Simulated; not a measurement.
**NbCuN$_{2}$ in the program, settings compared**

Input:

```yaml
crystal:
  lattice:
    - [3.155066, 0.005196, 0.007949]
    - [-1.573033, 2.722593, -0.001599]
    - [0.011734, -1.811708, 5.839453]
  atoms:
    - { symbol: Nb, position: [0.50258, 0.995227, 0.499957] }
    - { symbol: Cu, position: [0.005495, 0.01505, 0.006933] }
    - { symbol: "N", position: [0.126665, 0.251056, 0.341918] }
    - { symbol: "N", position: [0.868961, 0.77391, 0.640553] }
kpoints:
  mp_grid: { grid: [7, 7, 3], shift: [0.0, 0.0, 0.0] }
magnetization:
  spin_polarized: true
scf:
  occupations: { method: cold, width: 0.2155 }
hamiltonian:
  pseudopotentials: { kind: paw }
  xc: pbe
  hubbard:
    projectors: all-electron-ortho-atomic
    sites:
      - { species: Cu, l: d, u_eff: 2.19 }
      - { species: Nb, l: d, u_eff: 3.69 }
    double_counting: amf
basis:
  ecutwfc: 420
output:
  forces: true
  stress: true
  eigenvalues: true
```

Launch command:

```bash
dft run input.yaml --threads 1 --pin off --max-ram 2560MiB --backend cpu --events-out ev --progress --plain --runs-dir out
```

Origin of the cell: a cell with some sites substituted, so it need not be a known compound.

Output of this run (shortened):

```
SCF iter   1: F=—  HF=-11949.086276 eV  Δρ=8.07e-2  dr2=1.37e1  dr2_m=0.00e0  M=0.000 μB ∫|m|=0.000 μB
SCF iter   2: F=—  HF=-11946.437267 eV  S|Δr|=   9.70e-3  Δρ=3.89e-2  dr2=1.99e0  dr2_m=0.00e0  M=0.000 μB ∫|m|=0.000 μB  defer=97
SCF iter   3: F=—  HF=-11943.725464 eV  S|Δr|=   1.12e-1  Δρ=1.22e-1  dr2=8.00e0  dr2_m=1.96e0  M=2.364 μB ∫|m|=2.364 μB  defer=104
SCF iter   4: F=—  HF=-11945.668373 eV  Δρ=7.65e-2  dr2=6.09e-1  dr2_m=1.61e0  M=0.017 μB ∫|m|=0.216 μB  defer=9
SCF iter   5: F=—  HF=-11945.889641 eV  S|Δr|=   2.50e-2  Δρ=5.42e-2  dr2=3.25e-1  dr2_m=9.44e-1  M=-0.000 μB ∫|m|=0.156 μB  defer=134
[… 7 lines left out …]
SCF iter  13: F=—  HF=-11946.148144 eV  S|Δr|=   1.23e-6  Δρ=3.15e-5  dr2=1.03e-6  dr2_m=0.00e0  M=0.000 μB ∫|m|=0.000 μB  defer=91
SCF iter  14: F=—  HF=-11946.148145 eV  S|Δr|=   8.50e-7  Δρ=1.36e-5  dr2=4.54e-7  dr2_m=0.00e0  M=0.000 μB ∫|m|=0.000 μB  defer=91
SCF iter  15: F=-11946.148145 eV  HF=-11946.148145 eV  S|Δr|=   4.87e-7  Δρ=3.83e-6  dr2=2.04e-8  dr2_m=0.00e0  M=0.000 μB ∫|m|=0.000 μB
SCF iter  16: F=—  HF=-11946.148207 eV  Δρ=1.15e-6  dr2=1.15e-9  dr2_m=0.00e0  M=0.000 μB ∫|m|=0.000 μB
SCF iter  17: F=-11946.148207 eV  HF=-11946.148207 eV  S|Δr|=  1.80e-10  Δρ=9.86e-7  dr2=1.52e-9  dr2_m=0.00e0  M=0.000 μB ∫|m|=0.000 μB
SCF 1 converged in 17 iterations: F = -11946.148207 eV  dr2 = 1.52e-9
this state was not tested for a lower state beside it, because cold or Methfessel-Paxton smearing, or corrected tetrahedra, fill the levels in a way that the test cannot read (fill_not_monotonic; see scf.lower_state_search)
SCF converged after 17 iterations
Magnetization: 0.0000 μB (21.0000 up, 21.0000 down)
Absolute magnetization: 0.0000 μB (∫|ρ↑−ρ↓|)
Spin contamination: 0.0000 ħ² per cell (⟨S²⟩ above its minimum at these occupations)
Per-site moments (μB) at R_I (Å): [(0.0, 0.791135), (0.0, 0.807307), (0.0, 0.807307), (0.0, 0.791135)]
Free energy (F): -11946.148207 eV
F+E_penalty+E_count: -11946.148208 eV  (lagrangian_ev)
Harris-Foulkes:  -11946.148207 eV  (|F-HF|=1.38e-9)
Internal energy: -11946.148207 eV  (E = F + TS)
E sigma→0 (E₀):  -11946.148207 eV
Entropy (-TS):   0.000000 eV (0.000 meV/atom)
Fermi energy:    12.753350 eV
Smearing:        width narrowed from 0.2155 eV (input) to 0.1790 eV after iteration 15, whose occupations did not sum to the number of electrons (Fermi level in a gap)
--- Per-component energies (eV) ---
  E_band       = -546.140618
  E_kinetic    = 962.297990
  E_local      = -6245.081391  (includes V_loc(G=0)·N_el)
  E_nonlocal   = 603.697279
  E_hartree    = 2610.566303
  E_xc         = -385.598653
  E_vxc        = -481.534148  (∫ρ·V_xc dr)
  E_hubbard    = -0.129079  (on-site DFT+U / exact-exchange correction)
  E_vhub       = -0.258159  (the Hubbard potential's part of the band-sum identity)
  E_paw        = -4995.212225  (= ΣΔE_a)
[… 9 lines left out …]
  atom   1  Nb    -0.587586     0.635702    -0.370552
  atom   2  Cu    -0.085694     0.080893    -0.468572
  atom   3  N     -0.420265    -0.548195    -4.624148
  atom   4  N      1.093546    -0.168401     5.463263
  max |Σ_I F_I| component: 8.80e-6 eV/Å
--- Stress (GPa, compression-positive) ---
       20.934893      -2.786938       3.768370
       -2.786938      21.621097       1.060245
        3.768370       1.060245       3.972020
  P = ⅓ Tr σ = 15.5093 GPa (155.093 kbar)
Occupation matrices written to <dir>
```

The same input was run again with these changes:

1. `hamiltonian.xc` pbe → lda; `scf.occupations.method` cold → gaussian; `scf.occupations.width` 0.2155 → 0.001
2. `basis.ecutwfc` 420 → "200 eV"
3. `hamiltonian.xc` pbe → revpbe
4. `basis.ecutwfc` 420 → "300 eV"; `crystal.symmetry` default → { detect: false }; `scf.algorithm` default → direct_min

| run | end | SCF iterations | P (GPa) | max force component (eV/Å) | moment (μB) | ΔE(σ→0) (meV/atom) |
| --- | --- | --- | --- | --- | --- | --- |
| base | converged | 17 | 15.51 | 5.463 | 0.00 | 0 |
| 1 | converged | 16 | 4.81 | 5.234 | 0.00 | – |
| 2 | converged | 17 | 26.89 | 6.132 | 0.00 | 5761.07 |
| 3 | converged | 17 | 18.23 | 5.501 | 0.00 | – |
| 4 | converged | 11 | 15.07 | 5.356 | 0.00 | 211.58 |

Energies are compared only where functional, datasets, charge and starting cell are the same.

Not properties of the system: run 2 (too coarse or loose: `basis.ecutwfc` = "200 eV"), run 4 (too coarse or loose: `basis.ecutwfc` = "300 eV").

Caveats of the base run: spin is on but no moment was typed; the given cell is far from equilibrium, with atoms too close or a volume far off; wide smearing.

Run 2: the cutoff lies below the datasets' advice.
Run 3: forces of this functional can be a tenth off on datasets made under PBE.
Run 4: the cutoff lies below the datasets' advice.

Time of the base run: 23 s on 1 thread of Arm Neoverse V2, on a shared host, peak memory 0.54 GiB, from the program's own first density.
